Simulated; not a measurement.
input.yaml

```yaml
crystal:
  lattice:
    - [4.6313162671, 0.0, 0.0]
    - [-2.3156581336, 4.0108375403, 0.0]
    - [0.0, 0.0, 2.7542428213]
  atoms:
    - { symbol: Pt, position: [1.0, 1.0, 0.0] }
    - { symbol: Pt, position: [0.3333333333, 0.6666666667, 0.5] }
    - { symbol: Pt, position: [0.6666666667, 0.3333333333, 0.5] }
hamiltonian:
  xc: blyp
  pseudopotentials:
    kind: paw
    paw:
      Pt: "pseudopotentials/Pt.paw"
basis:
  ecutwfc: 420
  fft_grid_basis: typed
kpoints:
  mp_grid: { grid: [9, 9, 13], shift: [0, 0, 0] }
magnetization:
  spin_polarized: false
scf:
  occupations: { method: fermi_dirac, width: 0.1 }
  lower_state_search: "off"
output:
  stress: true
```

and its output:

```
Engine: dft, x86_64-unknown-linux-gnu
Pseudopotentials: kind: paw
Pseudopotential: Pt, paw, valence charge 18, recommended cutoff 420 eV (normal) 
Functional definition: BLYP
  parameter beta = 0.0042
  parameter a = 0.04918
  parameter b = 0.132
  parameter c = 0.2533
  parameter d = 0.349
  exchange = b88_x(beta = beta)
  correlation = lyp_c(a = a, b = b, c = c, d = d)
Crystal: 3 atoms, lattice volume = 51.161 Å³
Basis set: ecut = 420 eV, 975 PW (Γ), exchange–correlation on 64×64×40 points (8 copies of the dense FFT grid, shifted against one another)
Bands: 33, of which v1, the nominal top of the filled ones, is band 27 counted from 1 (26 counted from 0)
Symmetry: 24 space group operations
Space group: P6/mmm (ITA 191), of the structure as read, at distance tolerance 3.7e-5 Å
k-points: 84 of 1053
Non-local potential: Pt, projectors of the file, l = 0: 3, l = 1: 2, l = 2: 2, l = 3: 1
PAW form: soft (Blöchl's): semilocal exchange-correlation on the pseudo side does not see the compensation charge
PAW frozen core: Pt, regenerated for the run's functional, and the local potential with it (the file was generated under x = pbe(κ = 0.804, μ = 0.2195149727645171), c = pbe(β = 0.06672455060314922))
PAW one-centre angular grid: Pt, 590 points (default); XC on 64 Gauss nodes
Initial density: superposition of atomic densities (neutral atoms: chi_scale 0, normalization atom), corrected by the library's trained network
Initial wavefunctions: pseudopotential atomic-orbital guess
Functional: x = b88, c = lyp
SCF iter   1: F=—  HF=-37646.944740 eV  |F-HF|=—  |Δ(HF+E_count)|=         —  Δρ=1.19e-2  dr2=7.67e-2  ethr=1.77e-3  ⟨swp⟩=5.2  Hψ=9660  notcnv=0  defer=23
SCF iter   2: F=—  HF=-37646.937525 eV  |F-HF|=—  |Δ(HF+E_count)|=   7.22e-3  Δρ=6.54e-3  dr2=2.44e-2  ethr=1.42e-4  ⟨swp⟩=1.0  Hψ=3444  notcnv=0  defer=23
SCF iter   3: F=—  HF=-37646.934178 eV  |F-HF|=—  |Δ(HF+E_count)|=   3.35e-3  Δρ=1.20e-3  dr2=6.25e-4  ethr=4.53e-5  ⟨swp⟩=2.1  Hψ=3651  notcnv=0  defer=23
SCF iter   4: F=—  HF=-37646.934277 eV  |F-HF|=—  |Δ(HF+E_count)|=   9.96e-5  Δρ=2.10e-4  dr2=2.68e-5  ethr=1.16e-6  ⟨swp⟩=2.4  Hψ=4111  notcnv=0  defer=23
SCF iter   5: F=—  HF=-37646.934294 eV  |F-HF|=—  |Δ(HF+E_count)|=   1.63e-5  Δρ=5.94e-5  dr2=1.78e-6  ethr=4.96e-8  ⟨swp⟩=2.0  Hψ=3798  notcnv=0  defer=23
SCF iter   6: F=-37646.934294 eV  HF=-37646.934294 eV  |F-HF|=1.37e-8  |Δ(HF+E_count)|=   6.88e-7  Δρ=1.41e-5  dr2=9.74e-8  ethr=1.85e-10  ⟨swp⟩=3.0  Hψ=10856  notcnv=0
SCF 1 converged in 6 iterations: F = -37646.934294 eV  dr2 = 9.74e-8
SCF converged after 6 iterations
Free energy (F): -37646.934294 eV
Harris-Foulkes:  -37646.934294 eV  (|F-HF|=1.37e-8)
Internal energy: -37646.748522 eV  (E = F + TS)
E sigma→0 (E₀):  -37646.841408 eV
Entropy (-TS):   -0.185772 eV (-61.924 meV/atom)
Fermi energy:    20.251864 eV
--- Per-component energies (eV) ---
  E_band       = -520.533934
  E_kinetic    = 1910.117423
  E_local      = -4901.401818  (includes V_loc(G=0)·N_el)
  E_nonlocal   = 596.166969
  E_hartree    = 1812.337535
  E_xc         = -771.971056
  E_vxc        = -889.532925  (∫ρ·V_xc dr)
  E_paw        = -28451.676321  (= ΣΔE_a)
  E_vpaw       = -860.560296  (= ΣTr[D̂ρ^β])
  E_aug_tail   = 0.000511  (compensation charges beyond the density's cutoff)
  E_ewald      = -7840.740154
  E_core_change = 0.418388  (= ΣΔE_core)
  E_smearing   = -0.185772  (= −TS)
  E_closure    = 0.000000  (closes the sum)
  Σ components = -37646.934294   (vs F -37646.934294, Δ=0.00e0)
--- Stress (GPa, compression-positive) ---
       -0.072910      -0.000000      -0.000000
       -0.000000      -0.072910      -0.000000
       -0.000000      -0.000000       0.476999
  P = ⅓ Tr σ = 0.1104 GPa (1.104 kbar)
```

Time and hardware: the BLYP equation of state behind this (3 atoms in its input) took 4.5 s on 2 threads of Intel Xeon Platinum 8375C (Ice Lake). The host was shared, so the time is rough. The program was a development build.
